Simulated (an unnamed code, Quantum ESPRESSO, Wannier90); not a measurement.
# Ballistic channels from Wannier functions: straight Nb chain, spacing 2.35 Å, part 2 of 6

How many channels does the wire offer, and does a small Wannier basis get them right? The wire: straight Nb chain, spacing 2.35 Å.

Quantum ESPRESSO 7.5 and Wannier90 3.1.0; plane-wave DFT, PBE, PseudoDojo norm-conserving pseudopotentials; cross-check by the unnamed code with PAW datasets.

So far. Step 2 (Self-consistent run): The run needed 12 iterations to bring the estimated error under 1e-07 Ry.

**6. Localisation, bands and conductance, with dis_win_max − E_F = 9.0**

Level of this step: maximally localised Wannier functions and ballistic conductance; plane-wave DFT, PBE, PseudoDojo norm-conserving pseudopotentials (Wannier90).

Input file wan_try.win:

```
num_wann = 9
num_bands = 35
num_iter = 200
num_print_cycles = 20
conv_tol = 1e-8
conv_window = 5
guiding_centres = true
dis_num_iter = 1500
dis_conv_tol = 1e-8
dis_win_min = -12.3713
dis_win_max = 7.6287
dis_froz_max = 0.1287
search_shells = 120
fermi_energy = -1.3713

transport = true
transport_mode = bulk
one_dim_axis = z
dist_cutoff = 18.7
dist_cutoff_mode = one_dim
tran_win_min = -4.0
tran_win_max = 2.0
tran_energy_step = 0.02

bands_plot = true
bands_num_points = 96
begin kpoint_path
G 0.0 0.0 0.0 Z 0.0 0.0 0.5
end kpoint_path

begin projections
Nb:s;p;d
end projections

begin unit_cell_cart
ang
  8.0000000000 0.0000000000 0.0000000000
  0.0000000000 8.0000000000 0.0000000000
  0.0000000000 0.0000000000 2.3500000000
end unit_cell_cart

begin atoms_frac
  Nb 0.0000000000 0.0000000000 0.0000000000
end atoms_frac

mp_grid = 1 1 16
begin kpoints
  0.0 0.0 0.0000000000
  0.0 0.0 0.0625000000
  0.0 0.0 0.1250000000
  0.0 0.0 0.1875000000
  0.0 0.0 0.2500000000
  0.0 0.0 0.3125000000
  0.0 0.0 0.3750000000
  0.0 0.0 0.4375000000
  0.0 0.0 0.5000000000
  0.0 0.0 0.5625000000
  0.0 0.0 0.6250000000
  0.0 0.0 0.6875000000
  0.0 0.0 0.7500000000
  0.0 0.0 0.8125000000
  0.0 0.0 0.8750000000
  0.0 0.0 0.9375000000
end kpoints
```

The run is started by

```bash
$ OMP_NUM_THREADS=1 wannier90.x wan_try > wan_try.run.log
```

The log of the run:

```text
+---------------------------------------------------+
             |                                                   |
             |                   WANNIER90                       |
             |                                                   |
             +---------------------------------------------------+
             |                                                   |
             |        Welcome to the Maximally-Localized         |
             |        Generalized Wannier Functions code         |
[...]
|  Wannier90 Developer Group:                       |
             |    Giovanni Pizzi    (EPFL)                       |
             |    Valerio Vitale    (Cambridge)                  |
             |    David Vanderbilt  (Rutgers University)         |
             |    Nicola Marzari    (EPFL)                       |
             |    Ivo Souza         (Universidad del Pais Vasco) |
             |    Arash A. Mostofi  (Imperial College London)    |
             |    Jonathan R. Yates (University of Oxford)       |
[...]
|  For the full list of Wannier90 3.x authors,      |
             |  please check the code documentation and the      |
             |  README on the GitHub page of the code            |
[...]
|  Please cite                                      |
[...]
|  [ref] "Wannier90 as a community code:            |
             |        new features and applications",            |
             |        G. Pizzi et al., J. Phys. Cond. Matt. 32,  |
             |        165902 (2020).                             |
[...]
|  in any publications arising from the use of      |
             |  this code. For the method please cite            |
[...]
|  [ref] "Maximally Localized Generalised Wannier   |
             |         Functions for Composite Energy Bands"     |
             |         N. Marzari and D. Vanderbilt              |
             |         Phys. Rev. B 56 12847 (1997)              |
[...]
|  [ref] "Maximally Localized Wannier Functions     |
             |         for Entangled Energy Bands"               |
             |         I. Souza, N. Marzari and D. Vanderbilt    |
             |         Phys. Rev. B 65 035109 (2001)             |
[...]
| Copyright (c) 1996-2020                           |
             |        The Wannier90 Developer Group and          |
             |        individual contributors                    |
[...]
|      Release: 3.1.0        5th March    2020      |
[...]
| This program is free software; you can            |
[...]
|                        Shell   # Nearest-Neighbours                        |
 |                        -----   --------------------                        |
 |                          1               2                                 |
 |                          5               4                                 |
[...]
| Completeness relation is fully satisfied [Eq. (B1), PRB 56, 12847 (1997)]  |
[...]
|                  b_k Vectors (Ang^-1) and Weights (Ang^2)                  |
 |                  ----------------------------------------                  |
 |            No.         b_k(x)      b_k(y)      b_k(z)        w_b           |
 |            ---        --------------------------------     --------        |
 |             1         0.000000    0.000000    0.167106    17.905480        |
 |             2         0.000000    0.000000   -0.167106    17.905480        |
 |             3         0.785398    0.000000    0.000000     0.810569        |
 |             4         0.000000    0.785398    0.000000     0.810569        |
 |             5         0.000000   -0.785398    0.000000     0.810569        |
 |             6        -0.785398    0.000000    0.000000     0.810569        |
[...]
|                           b_k Directions (Ang^-1)                          |
 |                           -----------------------                          |
 |            No.           x           y           z                         |
 |            ---        --------------------------------                     |
 |             1         0.000000    0.000000    0.167106                     |
 |             2         0.785398    0.000000    0.000000                     |
 |             3         0.000000    0.785398    0.000000                     |
[...]
 *============================================================================*

 Starting a new Wannier90 calculation ...

 Reading overlaps from wan_try.mmn

 Reading projections from wan_try.amn

 *------------------------------- DISENTANGLE --------------------------------*
 +----------------------------------------------------------------------------+
 |                              Energy  Windows                               |
 |                              ---------------                               |
 |                   Outer:  -12.37130  to    7.62870  (eV)                   |
 |                   Inner:  -12.37130  to    0.12870  (eV)                   |
 +----------------------------------------------------------------------------+
 Error at k-point    9 ndimwin  8 num_wann  9
 Exiting.......
 dis_windows: Energy window contains fewer states than number of target WFs
[the rest left out]
[key lines of the parts left out:]
|  Fermi energy (eV)                         :            -1.371             |
```

The program refused the input before any cycle.

The fault put into the input: an outer window with fewer states than Wannier functions at some k (dis_win_max − E_F = 9.0).

The outer window must hold at least num_wann states at every k: widen it, with enough bands computed to fill it.

[end of part 2 of 6]

[Logs are printed without paths, hosts, clocks, repeated set-up lines and the standing remarks that a program may print on its own settings, such as how far it seeks lower states.]

[Hosts, paths, dates, database ids (printed as entryN), source tags and the programs' standing remarks are cut or masked in the printed files.]

[Maps of the electrostatic potential energy from the unnamed code leave out the sawtooth potential of an applied field or a dipole correction, so their vacuum need not be flat; planar profiles and work functions include it.]
